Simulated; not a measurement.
rocksalt-structured LuBi

Method: r²SCAN, scalar-relativistic; no spin polarisation; PAW, 500 eV, 10×10×10 k-mesh, Gaussian smearing of 0.05 eV; PAW files: the program's generated set soft_2.

```
Lu Bi
1.0
     0.00000    3.10145    3.10145
     3.10145    0.00000    3.10145
     3.10145    3.10145    0.00000
Lu Bi
1 1
Direct
  0.50000 0.50000 0.50000
  0.00000 0.00000 0.00000
```

The cell was built from a prototype; rock salt is the usual structure of such lanthanide and actinide compounds.

The cell is relaxed to zero pressure at this level.

```yaml
Space_group: Fm-3m (No. 225)
Volume: 29.83 Å³/atom
Band_gap: zero (metallic)
Density_of_states_at_the_Fermi_level: 0.10 states/(eV·atom) (so small a value isn't resolved on this mesh)
Bader_charges: Lu 1.67; Bi -1.67 e
Formation_energy_from_the_elements_0_K_uncorrected: -0.92 eV/atom
```

Problem. Fill in the bulk modulus (Birch–Murnaghan) (r²SCAN).

Solution. 61 GPa.

Problem. Estimate the f electrons (orthogonalised atomic orbitals) at this level of theory (r²SCAN).

Solution. Lu 14.00.

Bader charges against formal ones: Lu +1.67 (+3), Bi −1.67 (−3). The cations give up 56 % of the formal charge; Bader charges stay under formal ones because the anions' density reaches into the cations' basins, the more so the higher the formal charge and the softer the anion.

Formal charges Lu³⁺, Bi³⁻ balance and leave closed shells on every ion, yet the run finds no gap: the anions' valence bands overlap the cations' empty bands by 1.0 eV on the mesh. A better functional would shrink the overlap, but with one this large it would likely leave a semimetal or metal.

These numbers lack spin–orbit coupling.

Timing: 6 of the runs behind this (r2SCAN single point; inputs of 2 atoms) needed 5.4 to 25 s of wall time each (median 6.4 s), on 2 threads of Arm Neoverse V1. Launch command: `dft run input.yaml --threads 2 --pin off --max-ram 2662MiB --backend cpu --events-out ev --progress --plain --runs-dir out`. The hosts were shared, and the program was a development build.
